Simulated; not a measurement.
**Ti3Cr3SbP2: reading a single point**

```yaml
crystal:
  lattice:
    - [6.66370, 0.00876, 0.00892]
    - [-3.32426, 5.80509, -0.00070]
    - [0.00459, 0.00223, 3.41555]
  atoms:
    - { symbol: Cr, position: [0.24948, 0.98966, 0.99463] }
    - { symbol: Cr, position: [0.73766, 0.72848, 0.00904] }
    - { symbol: Cr, position: [0.00662, 0.25427, 0.00605] }
    - { symbol: P, position: [0.32756, 0.65485, 0.00389] }
    - { symbol: Sb, position: [0.66580, 0.32415, 0.98783] }
    - { symbol: Ti, position: [0.59070, 0.99014, 0.51445] }
    - { symbol: Ti, position: [0.41064, 0.41102, 0.49309] }
    - { symbol: Ti, position: [0.99935, 0.59630, 0.51189] }
    - { symbol: P, position: [0.00391, 0.00036, 0.48553] }
```

The numbers come from plane-wave PAW DFT: BLYP, no spin polarisation, 420 eV, 3×3×5 (shifted by 0, 0.5, 0 steps) k points, fermi-dirac occupations (width 0.1 eV). Nothing was relaxed.

What happens at the Fermi level?

It is a metal, with about 6.4 states/eV a cell as the mean within 0.25 eV of the Fermi level, mostly Cr d (71 %) and Ti d (22 %).

Is it stable against the elements?

-0.40 eV an atom against the elements' usual phases (free molecules for gases, crystals otherwise, with no correction for O₂ or N₂), so it is bound against them; other compounds may still compete. Relaxing would lower it.

What does the stress say?

The pressure is 1.4 GPa (compression positive), so with the atoms held at these fractions the cell would first expand; the forces are large, so a full relaxation may end otherwise. The principal stresses -1.0, 1.5, 3.7 GPa differ, so its shape would change too.

Where is the largest force?

The largest is on Cr2: 2.65 eV/Å, components (-0.34, 2.62, -0.17). It makes 56° with the line to a nearest neighbour, P9 at 2.43 Å.

Origin: a cell with a point defect, so it need not be a known compound. Caveats: no spin polarisation, so a magnetic state may lie lower; the k mesh is coarse if the cell is a metal; atoms or cell far from equilibrium; forces of this functional can be a tenth off on these datasets.

Run time, from a saved density: 30 s on 2 threads of Arm Neoverse N1 (shared host), peak memory 0.55 GiB. The time holds forces, stress, DOS, ELF.
